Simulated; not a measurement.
## Electric field gradients in GeF$_{2}$

```xyz
3
Lattice="3.5930 0.0000 0.0000 -1.7965 3.1116 0.0000 0.0000 0.0000 5.0516" Properties=species:S:1:pos:R:3 pbc="T T T"
Ge    0.0000    0.0000    0.0000
F     0.0000    2.0744    0.9767
F     1.7965    1.0372    4.0749
```

Atoms are numbered in the order listed.

The structure comes from a relaxation in the same program, started in the CdI2 type, and has space group P-3m1. Whether it is a known phase or the ground state wasn't checked.

All numbers are computed: DFT, PBE, all-electron PAW with datasets made for the crystal, scalar-relativistic; DFT, PBE, PAW with the program's default frozen-core files, scalar-relativistic.

For the crystal-made all-electron datasets (AE datasets): a Γ-centred 16×16×9 k mesh, Fermi–Dirac smearing of 0.05 eV, cutoff 300 eV (chosen by the program for this cell), no spin polarisation. PAW takes a cutoff of 420 eV at this cell. The runs share mesh, smearing and spin set-up.

Vzz is the principal value of largest size of the traceless field-gradient tensor, in 10²¹ V/m², and η = (Vxx − Vyy)/Vzz with |Vzz| ≥ |Vyy| ≥ |Vxx|.

| site | site symmetry | Vzz (η), AE datasets | Vzz (η), PAW |
| --- | --- | --- | --- |
| Ge1 | -3m. | 5.86 (η = 0.00) | 5.80 (η = 0.00) |
| F2 | 3m. | -3.50 (η = 0.00) | -3.52 (η = 0.00) |

The Cartesian tensor at Ge1 from AE datasets, in 10²¹ V/m²:

```
-2.93  0.00  0.00
 0.00 -2.93  0.00
 0.00  0.00  5.86
```

Time and hardware: two timed runs behind this (inputs of 3 atoms) needed 35 s of wall time each, on one thread (processor not recorded). Launch command: `dft run input.yaml --threads 1 --pin off --max-ram 3072MiB --backend cpu --events-out ev --progress --plain --runs-dir out`. The program was a development build.
